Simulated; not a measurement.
**Trial structures of AlGa₃N₄: starts and ends**

Computed with an electronic-structure code, DFT PBE, scalar-relativistic, plane waves, PAW. All cells share a 420 eV cutoff and Γ-centred k meshes spaced at most about 0.3 Å⁻¹ (2π included). No spin polarisation in the final relaxations.

Each guess was relaxed in cell and atoms at zero pressure, within the symmetry of its start. Temperature and zero-point effects are left out. Coordination counts N atoms around Al and Ga (those within 1.25 times the shortest such distance or 1.15 times the sum of covalent radii, 1.27 where that leaves under three). For orderings, «n of Z unlike» gives the unlike atoms among the Z nearest shared sites at the start, averaged over those sites.

```tsv
guess	made from	start group	V start (Å³/atom)	end group	V end (Å³/atom)	coordination at the end	gap on mesh (eV)	E over the lowest end (meV/atom)
1	Al/Ga on rock salt sites, 4.0 of 12 unlike	P4/mmm	14.1	?	?	?	?	?
2	Al/Ga on zinc blende sites, 4.0 of 12 unlike	P-4m2	14.1	P-4m2	11.5	Al 4, Ga 4	2.05	0
3	Al/Ga on rock salt sites, 5.0 of 12 unlike	Cmmm	14.1	Cmmm	9.4	Al 6, Ga 6	0.76	411
4	Al/Ga on rock salt sites, 6.0 of 12 unlike	Pm-3m	14.1	Pm-3m	9.4	Al 6, Ga 6	0.72	417
```

Guess 1 as it starts:

```
CELL_PARAMETERS angstrom
3.41258 0.00000 0.00000
0.00000 3.41258 0.00000
0.00000 0.00000 9.65224
ATOMIC_POSITIONS crystal
Al 0.50000 0.50000 0.50000
Ga 0.00000 0.00000 0.25000
Ga 0.00000 0.00000 0.75000
Ga 0.50000 0.50000 0.00000
N 0.00000 0.00000 0.00000
N 0.50000 0.50000 0.25000
N 0.00000 0.00000 0.50000
N 0.50000 0.50000 0.75000
```

**Question.** Predict the end of this guess and its energy over the lowest end.

**Answer.** It ends in Al and Ga ordered on rock salt sites, space group P4/mmm (No. 123), with a = 2.984 Å, c = 8.457 Å, 9.4 Å³/atom and a gap of 0.73 eV. It lies 0.41 eV/atom over the lowest end, within the noise of guess 3 and below guess 4. Counting N atoms around Al and Ga, this end has Al 6, Ga 6 and the lowest (guess 2) has Al 4, Ga 4.

```cif
data_structure
_symmetry_space_group_name_H-M 'P4/mmm'
_symmetry_Int_Tables_number 123
_cell_length_a 2.9838
_cell_length_b 2.9838
_cell_length_c 8.4573
_cell_angle_alpha 90.000
_cell_angle_beta 90.000
_cell_angle_gamma 90.000
_cell_volume 75.29
loop_
_atom_site_label
_atom_site_type_symbol
_atom_site_symmetry_multiplicity
_atom_site_Wyckoff_symbol
_atom_site_fract_x
_atom_site_fract_y
_atom_site_fract_z
_atom_site_occupancy
Al1 Al 1 d 0.50000 0.50000 0.50000 1
Ga1 Ga 2 g 0.00000 0.00000 0.25338 1
Ga2 Ga 1 c 0.50000 0.50000 0.00000 1
N1 N 1 a 0.00000 0.00000 0.00000 1
N2 N 2 h 0.50000 0.50000 0.25633 1
N3 N 1 b 0.00000 0.00000 0.50000 1
```

Formation energies are uncorrected and refer to the elements' standard structures at the same level (N₂ as a molecule).

**Question.** Is the lowest end bound against the elements?

**Answer.** Yes: its formation energy is −0.663 eV/atom. It lies below the elements, which doesn't yet make it stable against other compounds or structures.

Kohn–Sham gaps at this level usually fall short of measured ones. Cells relaxed within their symmetry can be saddle points. A lower structure may well exist outside this small set. Some types were kept out of the candidates beforehand, so the set may lack a known form.

Coordination, not cation order, sets the energy scale here. The fourfold zinc blende arrangement lies about 0.41 eV/atom below all three rock salt orderings, which are nearly degenerate. Al and Ga are isovalent and similar in size, so exchanging them costs little. Four-coordination lets the cation s and p states form strong, directional bonds with N 2p, whereas six-coordination spreads the same valence electrons over more, longer and weaker bonds.

The denser packing, 9.4 against 11.5 Å³/atom, means that compression should favour rock salt, as it does in both parent nitrides. The smaller rock salt gaps probably reflect N 2p–Ga 3d repulsion, which inversion symmetry forbids at Γ but allows elsewhere in the zone, raising the valence band edge there.

AlN and GaN both adopt wurtzite under ambient conditions, so the zinc blende minimum probably reflects the absence of a wurtzite-derived start rather than a real preference for cubic stacking. The results therefore support tetrahedral over octahedral coordination at zero pressure, but not a particular stacking sequence.

Cost: 4 of the runs behind this (PBE cell relaxation; inputs of 8 atoms) took 20 to 88 s of wall time each, on one thread of Intel Xeon Platinum 8259CL (Skylake/Cascade Lake). Launch command: `dft run input.yaml --threads 1 --pin off --max-ram 2560MiB --backend cpu --events-out ev --progress --plain --runs-dir out`. The hosts were shared with other jobs. The program was a development build.
